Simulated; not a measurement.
# Relaxing aluminium (A15)

Computed with DFT, PBE, plane waves (420 eV) with PAW, scalar-relativistic.

k-point mesh 5×5×5, Fermi-Dirac smearing 0.1 eV, no spin polarisation. Cell and atoms relax.

Starting structure:

```yaml
crystal:
  lattice:
    - [5.1021510852, 0.0, 0.0]
    - [0.0, 5.1021510852, 0.0]
    - [0.0, 0.0, 5.1021510852]
  atoms:
    - { symbol: Al, position: [0.0, 0.0, 0.0] }
    - { symbol: Al, position: [0.5, 0.5, 0.5] }
    - { symbol: Al, position: [0.25, 0.0, 0.5] }
    - { symbol: Al, position: [0.75, 0.0, 0.5] }
    - { symbol: Al, position: [0.5, 0.25, 0.0] }
    - { symbol: Al, position: [0.5, 0.75, 0.0] }
    - { symbol: Al, position: [0.0, 0.5, 0.25] }
    - { symbol: Al, position: [0.0, 0.5, 0.75] }
hamiltonian:
  xc: pbe
  pseudopotentials:
    kind: paw
    paw:
      Al: "pseudopotentials/Al.paw"
basis:
  ecutwfc: 420
  fft_grid_basis: typed
kpoints:
  mp_grid: { grid: [5, 5, 5], shift: [0, 0, 0] }
magnetization:
  spin_polarized: false
scf:
  occupations: { method: fermi_dirac, width: 0.1 }
relax:
  max_steps: 60
  f_tol: 0.01
  cell: {}
```

Question: What cell does the relaxation end in?

Answer: Pm-3n with a = 5.136 Å; 16.94 Å³ per atom against 16.60 at the start (2.0 %).

Question: How much energy does the relaxation gain?

Answer: 1.5 meV per atom.

Path of the relaxation (the plane waves are chosen anew near the end, which can shift the energy a little):

```
step  E − E(final) (meV/atom)  V (Å³/atom)  P (GPa)  max force (eV/Å)
   0                     1.52       16.602     1.50             0.000
   1                     0.18       16.991    -0.25             0.000
   2                     0.11       16.935    -0.01             0.000
   3                     0.00       16.935     0.00             0.000
```

Timing: the PBE relaxation behind this (8 atoms in its input) took 6.5 s of wall time on 2 threads (processor not recorded). The program was a development build.
